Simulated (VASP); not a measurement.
# Settings for Cs: band structure

Cs, Im-3m (no. 229), 1 atom in the cell. PBE; PAW potentials Cs_sv (PBE set). VASP 6.6.1.

Wanted: band energies at the path's corners within 0.02 eV.

What the run is for: bands; Route: KPOINTS_OPT.

Band energies at the path's corners: the two highest filled and two next bands alone, counted from the Fermi level of the mesh, whose own shifts they hold.

POSCAR:
```
Cs
1.0
   -3.1284650614      3.1284650614      3.1284650614
    3.1284650614     -3.1284650614      3.1284650614
    3.1284650614      3.1284650614     -3.1284650614
Cs
1
Direct
    0.0000000000      0.0000000000      0.0000000000
```

The series start from Plane-wave cutoff (eV): 250; Smearing width (eV): 0.1; k-point mesh: 7 × 7 × 7; Precision mode (PREC): Accurate; Aspherical gradient terms in the spheres (LASPH): yes; Electronic threshold (eV): 1e-6. Each series keeps the choices made before it, and each single choice may use up half of a tolerance.

## Plane-wave cutoff (eV)

| Plane-wave cutoff (eV) | Band energies at the path's corners, largest deviation (eV) | Time (s) |
|---|---|---|
| 180 | 0.010 | 5.8 |
| 220 | 0.003 | 11 |
| 250 | 0.001 | 11 |
| 290 | 0.001 | 15 |
| 350 | 0.000 | 18 |
| 440 | 0.000 | 26 |
| 500 (reference) | 0.000 | 27 |

Chosen: 180, the loosest value from which every tighter one stays within half of the tolerance.

## Smearing width (eV)

| Smearing width (eV) | Band energies at the path's corners, largest deviation (eV) | Time (s) |
|---|---|---|
| 0.4 | 0.006 | 5.8 |
| 0.3 | 0.003 | 5.9 |
| 0.2 | 0.002 | 5.8 |
| 0.15 | 0.002 | 5.8 |
| 0.1 | 0.002 | 5.8 |
| 0.05 (reference) | 0.000 | 5.8 |

Chosen: 0.4.

These runs use the 7 × 7 × 7 mesh, and narrower widths need denser meshes.

## k-point mesh

| k-point mesh | Band energies at the path's corners, largest deviation (eV) | Time (s) |
|---|---|---|
| 3 × 3 × 3 | 0.076 | 4.5 |
| 4 × 4 × 4 | 0.007 | 5.0 |
| 5 × 5 × 5 | 0.013 | 5.2 |
| 6 × 6 × 6 | 0.003 | 5.5 |
| 7 × 7 × 7 | 0.001 | 5.8 |
| 8 × 8 × 8 | 0.001 | 6.5 |
| 10 × 10 × 10 | 0.000 | 7.6 |
| 12 × 12 × 12 | 0.000 | 9.0 |
| 14 × 14 × 14 (reference) | 0.000 | 11 |

Chosen: 6 × 6 × 6.

## Precision mode (PREC)

| Precision mode (PREC) | Band energies at the path's corners, largest deviation (eV) | Time (s) |
|---|---|---|
| SingleN | 0.037 | 4.6 |
| Normal | 0.001 | 4.7 |
| Accurate (reference) | 0.000 | 5.5 |

Chosen: Normal.

## Aspherical gradient terms in the spheres (LASPH)

| Aspherical gradient terms in the spheres (LASPH) | Band energies at the path's corners, largest deviation (eV) | Time (s) |
|---|---|---|
| yes | 0.000 | 4.7 |
| no | 0.000 | 4.3 |

Chosen: yes; no other choice that stays within half of the tolerance saves 30 % of the time.

## Electronic threshold (eV)

| Electronic threshold (eV) | Band energies at the path's corners, largest deviation (eV) | Time (s) |
|---|---|---|
| 0.001 | 0.001 | 3.5 |
| 0.0001 | 0.000 | 4.0 |
| 1e-5 | 0.000 | 4.2 |
| 1e-6 | 0.000 | 4.7 |
| 1e-7 (reference) | 0.000 | 5.0 |

Chosen: 0.001.

## All choices together

| Input | Band energies at the path's corners, largest deviation (eV) | Time (s) |
|---|---|---|
| the program's defaults (naive) | 0.105 | 3.8 |
| chosen settings | 0.018 | 3.5 |
| reference settings throughout | 0.000 | 65 |

The tolerance is met.

## The input

INCAR:
```
GGA = PE
ISMEAR = 1
SIGMA = 0.4
LWAVE = F
LCHARG = F
NBANDS = 16
PREC = Normal
LASPH = T
LREAL = F
ALGO = Normal
EDIFF = 0.001
NELM = 120
GGA_COMPAT = F
ENCUT = 180
```

KPOINTS:
```
Automatic mesh
0
Gamma
  6 6 6
  0 0 0
```

KPOINTS_OPT:
```
path GHNGPH,PN
12
line-mode
reciprocal
 0.0000000000  0.0000000000  0.0000000000  G
 0.5000000000 -0.5000000000  0.5000000000  H

 0.5000000000 -0.5000000000  0.5000000000  H
 0.0000000000  0.0000000000  0.5000000000  N

 0.0000000000  0.0000000000  0.5000000000  N
 0.0000000000  0.0000000000  0.0000000000  G

 0.0000000000  0.0000000000  0.0000000000  G
 0.2500000000  0.2500000000  0.2500000000  P

 0.2500000000  0.2500000000  0.2500000000  P
 0.5000000000 -0.5000000000  0.5000000000  H

 0.2500000000  0.2500000000  0.2500000000  P
 0.0000000000  0.0000000000  0.5000000000  N
```

Commands:
```
cat potpaw_PBE.64/Cs_sv/POTCAR > POTCAR
mpirun -np 1 vasp_std > vasp.out
```

Limits: Spin-orbit coupling is off, though it shifts bands of the heavy elements by a tenth of an eV or more.

The chosen input took VASP 6.6.1 3.5 s on 1 core (Intel Xeon 6975P-C (Granite Rapids)), a shared host.

## An input that fails: too few bands

VASP's message: The number of bands is not sufficient to hold all electrons. I am sorry, but this calculation does not make sense. If you want to calculate only selected states, you need to set either EFERMI or EREF. EREF specifies around which energy states are supposed to be calculated. I found NBANDS = 3, NELECT = ….

Changes against the starting input:
```
- NBANDS = 16
- NELM = 120
+ NBANDS = 3
+ NELM = 90
```
